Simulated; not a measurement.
**Y2F3 (P6_3/mmc)**

Theory: DFT PBE, scalar-relativistic, plane waves, PAW.

Cutoff 420 eV; k points 6×6×8 on the computed 10-atom cell (Γ-centred); Gaussian smearing, width 0.10 eV; no spin polarisation.

The structure is relaxed at this level of theory with its symmetry kept, and needn't be the ground state of this composition.

```cif
data_structure
_symmetry_space_group_name_H-M 'P6_3/mmc'
_symmetry_Int_Tables_number 194
_cell_length_a 6.3237
_cell_length_b 6.3237
_cell_length_c 5.5328
_cell_angle_alpha 90.000
_cell_angle_beta 90.000
_cell_angle_gamma 120.000
_cell_volume 191.61
loop_
_atom_site_label
_atom_site_type_symbol
_atom_site_symmetry_multiplicity
_atom_site_Wyckoff_symbol
_atom_site_fract_x
_atom_site_fract_y
_atom_site_fract_z
_atom_site_occupancy
Y1 Y 2 d 0.66667 0.33333 0.25000 1
Y2 Y 2 b 0.00000 0.00000 0.25000 1
F1 F 6 g 0.50000 0.00000 0.00000 1
```

Question: Formation energy from the elements' standard states (uncorrected)?

Answer: -2.463 eV/atom.

Question: Kohn–Sham band gap?

Answer: none (metal).

Question: Density of states at the Fermi level?

Answer: 3.5 states/eV per cell.

Question: Orbital (Löwdin) character within 0.5 eV of the Fermi level?

Answer: Y 4d 79 %, Y 5s 12 %.

Question: Bader charge by site (e)?

Answer: Y (2 in the cell) 2.21, Y (2 in the cell) 0.42, F (6 in the cell) -0.88.

The cell was found from a structure generator's guess, not taken from experiment. Löwdin shares on free-atom orbitals overweight diffuse shells.

Wall time of the runs with 10 atoms in the input, where recorded: PBE cell relaxation, 25 s; PBE single point, 61 s. They ran on one thread of AMD EPYC 9R45 (Zen 5). Launch command: `dft run input.yaml --threads 1 --pin off --max-ram 2560MiB --backend cpu --events-out ev --progress --plain --runs-dir out`. Each time covers all that its run computed. The hosts were shared, so the times are rough. The program was a development build.
